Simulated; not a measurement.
Free-standing sheet of LuIO:

```
CELL_PARAMETERS angstrom
3.84844 0.00000 0.00000
0.00000 3.84844 0.00000
0.00000 0.00000 35.90450
ATOMIC_POSITIONS crystal
Lu 0.00000 0.50000 0.50345
Lu 0.50000 0.00000 0.44351
O 0.00000 0.00000 0.47348
O 0.50000 0.50000 0.47348
I 0.50000 0.00000 0.55628
I 0.00000 0.50000 0.39068
```

Theory: DFT PBE+D3(BJ), scalar-relativistic, plane waves, PAW. Plane waves to 420 eV, a k mesh through Γ of 6×6×1 on the computed 6-atom cell and Gaussian smearing (0.02 eV); no spin polarisation. The sheet is isolated along c (Coulomb cut-off).

Without a field its gap is 3.31 eV.

(1) An external electric field is applied along +c with the atoms held. How do the gap, the energy and the largest force respond?

All gaps are read on the mesh alone.

Spin-orbit coupling is left out, which matters for the bands of heavy elements. The sheet is a generated trial structure of the MOX type, which may not exist.

## Answers

(1) 
| field (V/Å) | gap | ΔE (meV/cell) | largest force (eV/Å) |
| --- | --- | --- | --- |
| -0.20 | 3.11 eV | -11.8 | 0.132 |
| +0.10 | 3.21 eV | -3.0 | 0.066 |
| +0.20 | 3.11 eV | -11.8 | 0.132 |
| +0.35 | 2.95 eV | -36.3 | 0.231 |

The energies follow ΔE = −p·F − ½·α·F² with |p| = 0.000 e·Å and α = 0.593 e·Å²/V a cell (8.5 Å³ as a polarisability volume), for clamped atoms. The linear term vanishes, as it must for a sheet whose faces are alike.

Wall-clock times with 6 atoms in the input: PBE+D3(BJ) cell relaxation, 21 s; PBE+D3(BJ) single point (4 runs), 31 to 33 s each. They ran on 4 threads of Arm Neoverse V1. Launch command: `dft run input.yaml --threads 4 --pin off --max-ram 10240MiB --backend cpu --events-out ev --progress --plain --runs-dir out`. The times give a sense of scale, and aren't a controlled comparison. The hosts were shared, so the times are rough. The program was a development build.
